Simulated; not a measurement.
input.yaml

```yaml
crystal:
  lattice:
    - [-2.2317412791, 2.2317412791, 2.2317412791]
    - [2.2317412791, -2.2317412791, 2.2317412791]
    - [2.2317412791, 2.2317412791, -2.2317412791]
  atoms:
    - { symbol: Ca, position: [0.0, 0.0, 0.0] }
hamiltonian:
  xc: rpbe
  pseudopotentials:
    kind: paw
    paw:
      Ca: "pseudopotentials/Ca.paw"
basis:
  ecutwfc: 420
  fft_grid_basis: typed
kpoints:
  mp_grid: { grid: [11, 11, 11], shift: [0, 0, 0] }
magnetization:
  spin_polarized: false
scf:
  occupations: { method: fermi_dirac, width: 0.1 }
  lower_state_search: "off"
output:
  stress: true
```

Output

```
Engine: dft, aarch64-unknown-linux-gnu
Pseudopotentials: kind: paw
Pseudopotential: Ca, paw, valence charge 10, recommended cutoff 420 eV (normal) 
Functional definition: RPBE
  parameter kappa = 0.804
  parameter beta = 0.06672455060314922
  exchange = rpbe_x(kappa = kappa, mu = beta*pi^2/3)
  correlation = pbe_c(beta = beta)
Crystal: 1 atoms, lattice volume = 44.462 Å³
Basis set: ecut = 420 eV, 887 PW (Γ)
Bands: 9, of which v1, the nominal top of the filled ones, is band 5 counted from 1 (4 counted from 0)
Symmetry: 48 space group operations
Space group: Im-3m (ITA 229), of the structure as read, at distance tolerance 3.5e-5 Å
k-points: 56 of 1331
Non-local potential: Ca, projectors of the file, l = 0: 3, l = 1: 2, l = 2: 2
PAW form: soft (Blöchl's): semilocal exchange-correlation on the pseudo side does not see the compensation charge
PAW frozen core: Ca, regenerated for the run's functional, and the local potential with it (the file was generated under x = pbe(κ = 0.804, μ = 0.2195149727645171), c = pbe(β = 0.06672455060314922))
PAW one-centre angular grid: Ca, 110 points (default); XC on 64 Gauss nodes
Initial density: superposition of atomic densities (neutral atoms: chi_scale 0, normalization atom), corrected by the library's trained network
Initial wavefunctions: pseudopotential atomic-orbital guess
Functional: x = rpbe, c = pbe(β = 0.06672455060314922)
SCF iter   1: F=—  HF=-1821.222293 eV  |F-HF|=—  |Δ(HF+E_count)|=         —  Δρ=1.66e-3  dr2=1.05e-3  ethr=1.77e-3  ⟨swp⟩=5.8  Hψ=4109  notcnv=0
SCF iter   2: F=—  HF=-1821.222830 eV  |F-HF|=—  |Δ(HF+E_count)|=   5.37e-4  Δρ=1.04e-3  dr2=4.85e-4  ethr=1.05e-5  ⟨swp⟩=1.9  Hψ=1083  notcnv=0
SCF iter   3: F=—  HF=-1821.223130 eV  |F-HF|=—  |Δ(HF+E_count)|=   3.00e-4  Δρ=1.89e-4  dr2=2.06e-5  ethr=4.85e-6  ⟨swp⟩=2.9  Hψ=745  notcnv=0
SCF iter   4: F=—  HF=-1821.223129 eV  |F-HF|=—  |Δ(HF+E_count)|=   1.28e-6  Δρ=4.62e-5  dr2=2.98e-7  ethr=2.06e-7  ⟨swp⟩=2.1  Hψ=651  notcnv=0
iter 5 did not close the SCF: its close was put off for the readings that it lacked (scf_convergence_deferred on its scf_iter line)
SCF iter   5: F=-1821.223129 eV  HF=-1821.223129 eV  |F-HF|=1.09e-8  |Δ(HF+E_count)|=   8.42e-7  Δρ=4.28e-6  dr2=3.08e-9  ethr=2.98e-9  ⟨swp⟩=2.9  Hψ=842  notcnv=0
SCF iter   6: F=-1821.223129 eV  HF=-1821.223129 eV  |F-HF|=4.68e-11  |Δ(HF+E_count)|=   1.18e-8  Δρ=5.44e-7  dr2=1.59e-10  ethr=3.08e-11  ⟨swp⟩=1.2  Hψ=1541  notcnv=0
SCF 1 converged in 6 iterations: F = -1821.223129 eV  dr2 = 1.59e-10
SCF converged after 6 iterations
Free energy (F): -1821.223129 eV
Harris-Foulkes:  -1821.223129 eV  (|F-HF|=4.68e-11)
Internal energy: -1821.174775 eV  (E = F + TS)
E sigma→0 (E₀):  -1821.198952 eV
Entropy (-TS):   -0.048355 eV (-48.355 meV/atom)
Fermi energy:    4.720525 eV
--- Per-component energies (eV) ---
  E_band       = -179.219250
  E_kinetic    = 275.309545
  E_local      = -863.392186  (includes V_loc(G=0)·N_el)
  E_nonlocal   = 62.470079
  E_hartree    = 289.796204
  E_xc         = -136.376910
  E_vxc        = -169.356979  (∫ρ·V_xc dr)
  E_paw        = -861.903528  (= ΣΔE_a)
  E_vpaw       = -63.841800  (= ΣTr[D̂ρ^β])
  E_aug_tail   = -0.000006  (compensation charges beyond the density's cutoff)
  E_ewald      = -587.026731
  E_core_change = -0.051242  (= ΣΔE_core)
  E_smearing   = -0.048355  (= −TS)
  E_closure    = 0.000000  (closes the sum)
  Σ components = -1821.223129   (vs F -1821.223129, Δ=0.00e0)
--- Stress (GPa, compression-positive) ---
        0.005415       0.000000      -0.000000
       -0.000000       0.005415      -0.000000
       -0.000000      -0.000000       0.005415
  P = ⅓ Tr σ = 0.0054 GPa (0.054 kbar)
```

Run time: the RPBE equation of state behind this took 0.6 s of wall time on 2 threads (processor not recorded). The program was a development build.
